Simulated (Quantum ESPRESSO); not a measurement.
TiS:

```
CELL_PARAMETERS angstrom
3.60866 0.00000 0.00000
-1.80433 3.12519 0.00000
0.00000 0.00000 3.52187
ATOMIC_POSITIONS crystal
Ti 0.00000 0.00000 0.00000
S 0.66667 0.33333 0.50000
```

The cell comes from a database or a generator and needn't be the stable form of this composition.

Base run:

- Program: Quantum ESPRESSO 7.5
- Functional: PBE
- Potentials or basis: PseudoDojo 0.4.1 SR PBE standard
- Cutoff: 1143 eV
- Density cutoff: 4572 eV
- k mesh: 6 × 6 × 5
- Occupations: gaussian, width 0.05 eV
- Spin: collinear spin, ferromagnetic start
- Starting moments: [2.0, 0.0] μB
- Hubbard terms: Ti d U = 7 eV

Its results: band gap on the k mesh none (metal or under the smearing width); pressure -0.5 GPa; net moment 2.00 μB per cell; site moments Ti +1.75; S -0.21 μB.

Task: After a change of settings the same cell gave: band gap on the k mesh none (metal or under the smearing width); pressure 1.9 GPa; net moment 2.00 μB per cell; site moments Ti +1.76; S -0.22 μB. Which change was it?
A. functional from PBE to PW91
B. functional from PBE to RPBE
C. functional from PBE to LDA
D. functional from PBE to PBEsol

Result: B.

RPBE binds less tightly than PBE, so the same cell stands under more pressure.

Caveats: the potentials were made for another functional, which shifts forces and pressure (some runs).

Cost: 6 timed runs behind this (inputs of 2 atoms) needed 22 to 27 s of wall time each (median 25 s), on 2 MPI ranks of Arm Neoverse V2. Among them: PW91+U single point, 22 s; RPBE+U single point, 23 s; PBEsol+U single point, 25 s; PBE+U single point, 26 s; LDA+U single point, 27 s. Each time covers all that its run computed. The hosts were shared, so the times are rough.
